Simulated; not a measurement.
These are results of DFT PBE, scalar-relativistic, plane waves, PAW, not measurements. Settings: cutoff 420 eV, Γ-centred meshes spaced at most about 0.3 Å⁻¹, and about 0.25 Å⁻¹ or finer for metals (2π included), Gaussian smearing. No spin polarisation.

These are static total energies at zero pressure.

Compare these two cells of Cd2Te, each relaxed at this level.

A.

```xyz
6
Lattice="2.5743 1.4863 7.6496 -2.5743 1.4863 7.6496 0.0000 -2.9725 7.6496" Properties=species:S:1:pos:R:3 pbc="T T T"
Cd    0.9121    1.5799   11.4744
Cd    0.9121   -1.5799   11.4744
Cd   -1.8243    0.0000   11.4744
Cd    0.0000    0.0000    0.0000
Te    0.0000    0.0000    8.9927
Te    0.0000    0.0000   13.9560
```

B.

```xyz
3
Lattice="4.3010 0.0000 0.0000 -2.1505 3.7248 0.0000 0.0000 0.0000 5.3392" Properties=species:S:1:pos:R:3 pbc="T T T"
Cd    0.0000    2.4832    1.7418
Cd    2.1505    1.2416    3.5974
Te    0.0000    0.0000    0.0000
```

Question: Which is lower in energy, and by how much?

Answer: B is lower, by 18 meV/atom. A has space group R32 (No. 155), 29.3 Å³/atom and no gap on its mesh; B has the anti-cadmium iodide type, space group P-3m1 (No. 164), 28.5 Å³/atom and no gap. Counting Te atoms around Cd (those within 1.25 times the shortest such distance or 1.15 times the sum of covalent radii; a slash parts the counts of unlike sites), A has Cd 2/6 and B has Cd 3. In A, around Cd on a site of symmetry 2 lie 4 Cd at 2.88 Å, 2 Te at 3.08 Å and 2 Cd at 3.16 Å; Cd on a site of symmetry 32 has 6 Te at 3.26 Å; Te has 6 Cd at 3.08–3.26 Å. In B, Cd is surrounded by 3 Te at 3.03 Å and 3 Cd at 3.10 Å; around Te lie 6 Cd at 3.03 Å. Both come from invented guesses.

The k mesh leaves some 4 meV/atom of noise in the energy of each metallic cell. Spin–orbit coupling, which can matter for Te, is left out. Cells relaxed within their symmetry can be saddle points.
